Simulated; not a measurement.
All numbers below come from an electronic-structure code, DFT PBE, scalar-relativistic, plane waves, PAW. All cells share a 420 eV cutoff and Γ-centred k meshes spaced at most about 0.3 Å⁻¹ (about 0.25 or finer for metals, 2π included). No spin polarisation.

Temperature and zero-point effects are left out.

Two forms of Hf₄Te were relaxed alike.

A.

Space group P4/nbm:1 (No. 125). a = 6.540 Å, b = 6.540 Å, c = 5.511 Å, α = 90.00°, β = 90.00°, γ = 90.00°
| atom | site | symmetry | x | y | z |
| --- | --- | --- | --- | --- | --- |
| Hf | 8m | ..m | 0.6524 | 0.8476 | 0.2764 |
| Te | 2a | 422 | 0.5000 | 0.5000 | 0.0000 |

B.

Space group I4/mmm (No. 139). a = 3.733 Å, b = 3.733 Å, c = 15.969 Å, α = 90.00°, β = 90.00°, γ = 90.00°
| atom | site | symmetry | x | y | z |
| --- | --- | --- | --- | --- | --- |
| Hf | 4e | 4mm | 0.0000 | 0.0000 | 0.2006 |
| Hf | 4e | 4mm | 0.0000 | 0.0000 | 0.3994 |
| Te | 2a | 4/mmm | 0.0000 | 0.0000 | 0.0000 |

Question: Which would you expect to be lower, and how large is the difference?

Answer: B is lower, by 56 meV/atom. A has space group P4/nbm (No. 125), 23.6 Å³/atom and no gap on its mesh; B has space group I4/mmm (No. 139), 22.3 Å³/atom and no gap. Counting Hf atoms around Te (those within 1.25 times the shortest such distance or 1.15 times the sum of covalent radii), A has Te 8 and B has Te 10. The denser one is the lower, and pressure would at first widen the difference. Both come from invented guesses. The lowest form computed isn't among them: it has space group P4/nmm (No. 129), 24.3 Å³/atom and lies 42 meV/atom below the best shown.

These runs have no spin–orbit coupling, which can matter for Hf and Te. Cells relaxed within their symmetry can be saddle points. Some candidate types were left out of the draw beforehand, so a known form may be missing.
